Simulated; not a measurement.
Two free-standing sheets computed with a plane-wave code: MoSi₂N₄ (MoSi₂N₄-type monolayer, relaxed with r2SCAN, a = 2.893 Å); WSi₂N₄ (MoSi₂N₄-type monolayer, relaxed with r2SCAN, a = 2.896 Å). These are one-electron levels of isolated sheets against the vacuum level; interface dipoles and quasiparticle corrections are left out. No spin polarisation and no zero-point or thermal terms; whether a cell exists isn't addressed.

| level | MoSi₂N₄ valence top (eV) | MoSi₂N₄ conduction bottom (eV) | WSi₂N₄ valence top (eV) | WSi₂N₄ conduction bottom (eV) |
| --- | --- | --- | --- | --- |
| PBE | -5.28 | -3.48 | -5.04 | -2.92 |
| r2SCAN | -5.43 | -3.54 | -5.17 | -2.95 |
| HSE06 | -5.86 | -3.50 | -5.53 | -2.83 |
| PBE0 | -6.23 | -3.18 | -5.88 | -2.50 |

(1) Work out the band offsets of the pair with HSE06.

(2) Which type of alignment is that, and where do carriers collect?

(3) What is the lattice mismatch?

(4) Do the edges of MoSi₂N₄ straddle the water redox levels at pH 0, −4.44 and −5.67 eV?

Results:

(1) Valence offset: -5.53 − (-5.86) = 0.33 eV, with WSi₂N₄ on top. Conduction offset: |-3.50 − (-2.83)| = 0.67 eV, with MoSi₂N₄ lower.

(2) Type II: holes collect in WSi₂N₄ and electrons in MoSi₂N₄, across an interlayer gap of -3.50 − (-5.53) = 2.03 eV. All levels in the table give this type.

(3) (2.896 − 2.893)/2.893 = +0.1 %, small enough for a commensurate stack with little strain.

(4) The conduction bottom, -3.50 eV, lies 0.94 eV above H⁺/H₂, and the valence top, -5.86 eV, 0.19 eV below O₂/H₂O: yes, before overpotentials and solvation.

No spin-orbit coupling is included; it can move band edges with weight on the heavy atoms by tenths of an eV.

The meshes of the hybrids are coarse, so their gaps aren't converged to the digits shown.

Wall-clock times with 7 atoms in the input: PBE band structure (2 runs), 7.3 to 9.8 s each; r2SCAN single point (2 runs), 11 to 14 s each; PBE relaxation (2 runs), 28 s each; r2SCAN relaxation (2 runs), 39 to 55 s each; HSE06 single point (2 runs), 58 to 85 s each; PBE0 single point (2 runs), 58 to 86 s each. They ran on 4 threads of Arm Neoverse V1 or Arm Neoverse V2. Each time covers all that its run computed. The hosts were shared, and the program was a development build.
